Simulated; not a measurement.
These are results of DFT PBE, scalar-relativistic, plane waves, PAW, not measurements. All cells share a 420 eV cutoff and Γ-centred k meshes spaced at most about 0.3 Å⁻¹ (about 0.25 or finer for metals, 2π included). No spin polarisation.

Each guess is relaxed in cell and atoms at zero pressure, on a coarse mesh first where it starts far from rest and then on a converged one. The steps can't lower the symmetry of the start, but it can rise. Energies are static (0 K, no zero-point motion).

Two unrelaxed guesses for BeTe5:

A.

```cif
data_structure
_symmetry_space_group_name_H-M 'F-43m'
_symmetry_Int_Tables_number 216
_cell_length_a 9.1219
_cell_length_b 9.1219
_cell_length_c 9.1219
_cell_angle_alpha 90.000
_cell_angle_beta 90.000
_cell_angle_gamma 90.000
_cell_volume 759.02
loop_
_atom_site_label
_atom_site_type_symbol
_atom_site_symmetry_multiplicity
_atom_site_Wyckoff_symbol
_atom_site_fract_x
_atom_site_fract_y
_atom_site_fract_z
_atom_site_occupancy
Be1 Be 4 a 0.00000 0.00000 0.00000 1
Te1 Te 4 d 0.25000 0.25000 0.75000 1
Te2 Te 16 e 0.35954 0.14046 0.35954 1
```

B.

```cif
data_structure
_symmetry_space_group_name_H-M 'P-62m'
_symmetry_Int_Tables_number 189
_cell_length_a 6.4105
_cell_length_b 6.4105
_cell_length_c 5.9147
_cell_angle_alpha 90.000
_cell_angle_beta 90.000
_cell_angle_gamma 120.000
_cell_volume 210.50
loop_
_atom_site_label
_atom_site_type_symbol
_atom_site_symmetry_multiplicity
_atom_site_Wyckoff_symbol
_atom_site_fract_x
_atom_site_fract_y
_atom_site_fract_z
_atom_site_occupancy
Be1 Be 1 a 0.00000 0.00000 0.00000 1
Te1 Te 2 c 0.66667 0.33333 0.00000 1
Te2 Te 3 g 0.31942 0.00000 0.50000 1
```

Question: Where do they end, and which end is lower?

Answer: B ends lower, by 0.42 eV/atom. A: F-43m at 31.6 Å³/atom → F-43m at 40.2 Å³/atom; B: P-62m at 35.1 Å³/atom → P-62m at 28.2 Å³/atom. Counting Te atoms around Be (those within 1.25 times the shortest such distance or 1.15 times the sum of covalent radii, 1.27 where that leaves under three), the end of A has Be 4 and the end of B has Be 6. End of A. Conventional cell: a = 9.879 Å. Be is surrounded by 4 Te at 2.31 Å and 4 Te at 4.28 Å; Te on a site of symmetry -43m has 12 Te at 4.13 Å and 4 Be at 4.28 Å (long against the sum of covalent radii); Te on a site of symmetry 3m is surrounded by 1 Be at 2.31 Å, 3 Te at 3.21 Å, 3 Te at 3.77 Å and 3 Te at 4.13 Å. End of B. Conventional cell: a = 7.218 Å, c = 3.748 Å. Around Be lie 6 Te at 2.64 Å, 2 Be at 3.75 Å and 6 Te at 4.17 Å; Te on a site of symmetry -6 is surrounded by 6 Te at 3.30 Å, 2 Te at 3.75 Å, 3 Te at 4.17 Å and 3 Be at 4.17 Å; around Te on a site of symmetry m2m lie 2 Be at 2.64 Å and 6 Te at 3.22–3.30 Å.

Ends held by symmetry can be saddle points. Even the lowest of the cells shown lies +0.26 eV/atom against the elements. These runs have no spin–orbit coupling, which can matter for Te. Some structure types and database cells were kept out of the candidates from the start, so a known form may be missing.
